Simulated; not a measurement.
A free-standing honeycomb monolayer of SnO was relaxed with 5 functionals, cell and atoms free, the symmetry of the start kept (meshes: PBE 12×12×1, r2SCAN 12×12×1, PBEsol 12×12×1, LDA 12×12×1, HSE06 6×6×1). (Calculated; spin-unpolarised; the phase may be known or hypothetical.)

The PBEsol result:
```
Sn O
1.0
     3.28763    0.00000    0.00000
    -1.64382    2.84717    0.00000
     0.00000    0.00000   25.80303
Sn O
1 1
Cartesian
  0.0000 1.8981 7.6904
  1.6438 0.9491 8.7096
```
Two periodic directions, a and b.

In-plane lattice: a = 3.288 Å, b = 3.288 Å, γ = 120.0°; thickness between the outer nuclei 1.02 Å. Around Sn lie 3 O at 2.15 Å; around O lie 3 Sn at 2.15 Å.

(1) How does the cell change with LDA?

(2) How does the cell change with HSE06?

(3) Held at the r2SCAN cell, what mean stress do LDA and PBE find, and does its sign point to their own minimum?

## Answers

(1) a = 3.256 Å; the area differs by -1.9 % from PBEsol's. Sn is surrounded by 3 O at 2.13 Å; O is surrounded by 3 Sn at 2.13 Å.

(2) a = 3.308 Å; the area differs by +1.2 % from PBEsol's. Around Sn lie 3 O at 2.15 Å; around O lie 3 Sn at 2.15 Å.

(3) Yes. LDA -1.11 N/m, and its relaxed area is -2.8 % from r2SCAN's; PBE +1.66 N/m, and its relaxed area is +3.4 % from r2SCAN's. Compression counts positive, so a positive stress asks for a larger cell.

Timing: 7 timed runs behind this (inputs of 2 atoms) took 4.3 to 87 s of wall time each (median 25 s), on 2 threads of AMD EPYC 7R13 (Zen 3), plus one NVIDIA H100 GPU for 5 of the runs. Among them: LDA single point, 4.3 s on 2 threads; HSE06 relaxation, 87 s on one NVIDIA H100 GPU, with 2 threads. This isn't a like-for-like benchmark. The hosts were shared, so the times are rough. The program was a development build.
